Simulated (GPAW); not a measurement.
Runs of GPAW 26.7.0 on TiC. It takes space group P-6m2 (No. 187, hexagonal). Conventional cell: a = 3.042 Å, b = 3.042 Å, c = 2.698 Å, α = 90.00°, β = 90.00°, γ = 120.00°. Around Ti (site symmetry -6m2) lie 6 C at 2.21 Å. C (site symmetry -6m2) has 6 Ti at 2.21 Å as nearest neighbours. The cell was built by a generator and needn't be a form met in nature.

```tsv
task	level	potentials or basis	cell	smearing	eigensolver	optimizer	fmax	max steps	convergence	gap on the mesh (eV)	pressure (GPa)	relaxed volume (Å³/atom)
relaxation of cell and atoms	BLYP+D4	PAW data sets generated in the run's folder for this functional, pw	relaxed	fermi-dirac 0.05 eV	davidson	LBFGS	0.02 eV/Å	100	density=1e-05 forces=0.0001	none	0.0	(a)
single point	PBE	GPAW PAW data sets (gpaw-data 1.2.1), pw	as given	gaussian 0.013 eV	-	-	-	-	-	none	(b)	-
relaxation of cell and atoms	BLYP+D3(BJ)	PAW data sets generated in the run's folder for this functional, pw	relaxed	fermi-dirac 0.05 eV	davidson	BFGS	0.02 eV/Å	60	density=1e-05 forces=0.0001	0.08	-0.2	10.46
band structure	r2SCAN	GPAW PAW data sets (gpaw-data 1.2.1), pw	as given	fermi-dirac 0.05 eV	-	-	-	-	-	-	-0.7	-
```

Alike in all rows: no spin polarisation; k mesh 10 × 10 × 10; cutoff (eV) 800.

Fill in the values left out.

(a) 10.76; (b) 0.5.

Caveats: the real-space grid changes only in steps as the cell moves (some runs); pairwise dispersion overbinds metals, which lowers pressure and volume (some runs); the PAW data sets were made with another functional, which shifts forces and pressure a little (some runs).

A k mesh can miss the band edges.

A gap of «none» marks a metal or a gap under the smearing width.

Wall times with 2 atoms in the input: PBE single point, 28 s; BLYP+D3(BJ) cell relaxation, 1.7 min; r2SCAN band structure, 2 min; BLYP+D4 cell relaxation, 2.2 min. They ran on one thread of Arm Neoverse V1. The times give a sense of scale, and aren't a controlled comparison. The hosts were shared with other jobs, which can slow a run.
